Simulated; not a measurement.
The calculation used DFT PBE, scalar-relativistic, plane waves, PAW. Settings: cutoff 420 eV, Γ-centred meshes spaced at most about 0.3 Å⁻¹, and about 0.25 Å⁻¹ or finer for metals (2π included), Gaussian smearing. No spin polarisation.

These are static total energies at zero pressure.

Two relaxed structures of BeS4:

A.

```
CELL_PARAMETERS angstrom
-2.22905 2.22905 3.76942
2.22905 -2.22905 3.76942
2.22905 2.22905 -3.76942
ATOMIC_POSITIONS crystal
Be 0.00000 0.00000 0.00000
S 0.32041 0.32041 0.00000
S 0.67959 0.67959 0.00000
S 0.50000 0.00000 0.50000
S 0.00000 0.50000 0.50000
```

B.

```
CELL_PARAMETERS angstrom
3.91546 -5.24543 0.00000
3.91546 5.24543 0.00000
0.00000 0.00000 3.40326
ATOMIC_POSITIONS crystal
Be 0.00000 0.00000 0.00000
S 0.85512 0.85512 0.50000
S 0.14488 0.14488 0.50000
S 0.59210 0.40790 0.00000
S 0.40790 0.59210 0.00000
```

Problem. Which is lower in energy, and by how much?

Solution. B is lower, by 204 meV/atom. A has space group I4/mmm (No. 139), 15.0 Å³/atom and no gap on its mesh; B has space group Cmmm (No. 65), 28.0 Å³/atom and no gap. Counting S atoms around Be (those within 1.25 times the shortest such distance or 1.15 times the sum of covalent radii, 1.27 where that leaves under three), A has Be 6 and B has Be 4. B holds S–S pairs (shortest 1.93 Å); in A the shortest S–S distance is 2.61 Å, near bonding range too. Even the lower one lies +0.19 eV/atom against the reference forms of the elements (uncorrected), so neither is stable at this level. In A, around Be lie 4 S at 2.23 Å and 2 S at 2.42 Å; around S on a site of symmetry 4mm lie 1 Be at 2.42 Å and 5 S at 2.61–2.71 Å; S on a site of symmetry mmm has 2 Be at 2.23 Å and 4 S at 2.61 Å. In B, Be has 4 S at 2.05 Å; S on a site of symmetry 2mm has 2 Be at 2.05 Å and 1 S at 2.27 Å; S on a site of symmetry m2m has 1 S at 1.93 Å. Both come from invented guesses.

Weakly bound directions are ill-defined at this level, which has no dispersion term (Cmmm), and this can change margins and order among such cells. Cells relaxed within their symmetry can be saddle points.
